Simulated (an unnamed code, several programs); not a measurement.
An ordered 8-atom cell of Be₃CdO₄ on the zincblende lattice (I-42m), relaxed with r2SCAN in the unnamed code (plane waves, PAW): the symmetry is I-42m (No. 121, tetragonal); conventional cell a = 4.226 Å, c = 7.817 Å, 8.72 Å³ an atom. Be is surrounded by 4 O at 1.73 Å; O is surrounded by 3 Be at 1.67–1.73 Å and 1 Cd at 2.10 Å; Be is surrounded by 4 O at 1.67 Å; Cd is surrounded by 4 O at 2.10 Å. The cell was then scaled with its shape and fractional coordinates held, which makes it stiffer than a relaxed compression. Spin-unpolarised throughout. Whether this structure exists isn't addressed.

```csv
V (Å³/atom),E (meV/atom)
8.201,20.64
8.724,0.00
8.986,4.39
9.248,16.77
```

(1) Pass a cubic E = c₀ + c₁u + c₂u² + c₃u³, with u = V − 8.790 Å³, through these points.

(2) Where is the minimum, and what bulk modulus follows?

(3) Predict the energy and the pressure at the withheld volume, 8.462 Å³.

Results:

(1) c₀ = 0.28, c₁ = +8.593, c₂ = 65.735, c₃ = -12.8171 (meV and Å³).

(2) dE/du = 0 at u = -0.064, so V₀ = 8.73 Å³. B = V₀ d²E/dV² = 8.73 × (2c₂ + 6c₃u) = 8.73 × 136.404 = 1190 meV/Å³, and 1 meV/Å³ is 0.16022 GPa: 191 GPa. A third-order Birch-Murnaghan fit to all five points gives 8.72 Å³ and 189 GPa.

(3) With u = -0.328: E ≈ 4.99 meV and P = −dE/dV ≈ +6.20 GPa. The run gives 4.91 meV and, from its stress, +6.15 GPa.

Time and hardware: 5 of the runs behind this (r2SCAN single point; inputs of 8 atoms) took 25 to 28 s of wall time each (median 26 s), on 2 threads of Arm Neoverse N1. Launch command: `dft run input.yaml --threads 2 --pin off --max-ram 3686MiB --backend cpu --events-out ev --progress --plain --runs-dir out`. The hosts were shared with other jobs. The unnamed code was a development build.
